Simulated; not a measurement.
Cu started on a Li site and a F vacancy, 3.47 Å apart on the ideal sites in rocksalt LiF, 63 atoms, charge +1

All numbers come from an electronic-structure code (PAW, plane waves, no spin–orbit coupling) at the single k point (¼, ¼, ¼) without its symmetry partners. The atoms were relaxed with PBEsol in a fixed cell; other functionals are single points on those atoms unless said otherwise. The valence top and gap of the host come from its small cell on a dense mesh, with the band extrema sought between the mesh points, lined up by the mean potential, PBEsol gap 9.05 eV, HSE06 gap 11.54 eV, r²SCAN gap 10.20 eV. The charge correction uses an assumed dielectric constant of 9.0.

Cell: a = 8.015 Å, b = 8.015 Å, c = 8.015 Å, α = 90.00°, β = 90.00°, γ = 90.00°.

Nearest atoms after relaxation, from the placed atom (for vacancies from the middle of the vacant sites): F at 2.11 Å, F at 2.11 Å, F at 2.11 Å, F at 2.16 Å, F at 2.16 Å, F at 2.16 Å, Li at 2.82 Å, Li at 2.82 Å.

Chemical potentials μ are those of reference phases of the elements at zero temperature by the same functional (the usual solids, diamond for C, grey Sn, and the molecules H2, N2, O2, F2, Cl2, Br2 and S8).

| functional | E(defect) − E(host) − Σ nμ + q·E_VBM (eV) | monopole (eV) | alignment (eV) | formation energy at E_F = VBM (eV) | moment (μB) | wall time, shared host |
| --- | --- | --- | --- | --- | --- | --- |
| PBEsol | 5.62 | 0.28 | 0.14 | 6.04 | 0 (no spin) | 48 s on 8 threads of Platinum 8259CL (relaxation) |
| HSE06 | 3.77 | 0.28 | 0.15 | 4.20 | 0 (no spin) | 79 s on 8 threads of Platinum 8259CL |
| r²SCAN | 5.55 | 0.28 | 0.15 | 5.98 | 0 (no spin) | 17 s on 8 threads of Platinum 8259CL |

Q: How does the monopole term follow by hand for this cubic cell?

A: q²·α·e²/(4πε₀)/(2εL) with the Madelung constant α = 2.837 and e²/4πε₀ = 14.40 eV·Å: 1 × 2.837 × 14.40 / (2 × 9.0 × 8.015) = 0.28 eV.

HSE06 one-electron levels near the gap (the ten most localised at most), from the host's valence top, not corrected for the charge's images:

```
level (eV)  spin  filling  atoms sharing it  element of the atom with most weight
      4.55  both     2.00               1.1                                    Cu
      4.55  both     2.00               1.1                                    Cu
      4.58  both     2.00               1.1                                    Cu
      5.17  both     2.00               1.3                                    Cu
      5.17  both     2.00               1.3                                    Cu
      9.56  both     0.00              12.6                                    Li
     10.92  both     0.00              11.1                                    Cu
```

r²SCAN one-electron levels near the gap (the ten most localised at most), from the host's valence top, not corrected for the charge's images:

| level (eV) | spin | filling | atoms sharing it | element of the atom with most weight |
| --- | --- | --- | --- | --- |
| 5.05 | both | 2.00 | 1.1 | Cu |
| 5.05 | both | 2.00 | 1.1 | Cu |
| 5.08 | both | 2.00 | 1.1 | Cu |
| 5.75 | both | 2.00 | 1.2 | Cu |
| 5.75 | both | 2.00 | 1.2 | Cu |
| 7.96 | both | 0.00 | 12.2 | Li |
| 9.36 | both | 0.00 | 9.6 | Cu |

All elements are taken at their own reference at once; growth conditions shift these energies, within the limits that competing phases set.

The runs had no spin; a d shell or close levels can favour a state with a moment.

One k point and a cell of this size can leave errors of several tenths of an eV in such numbers.

Hardware used for the timed runs behind this: 7 to 8 threads of Intel Xeon Platinum 8259CL (where recorded). Some machines were shared with other jobs. The program was a development build.
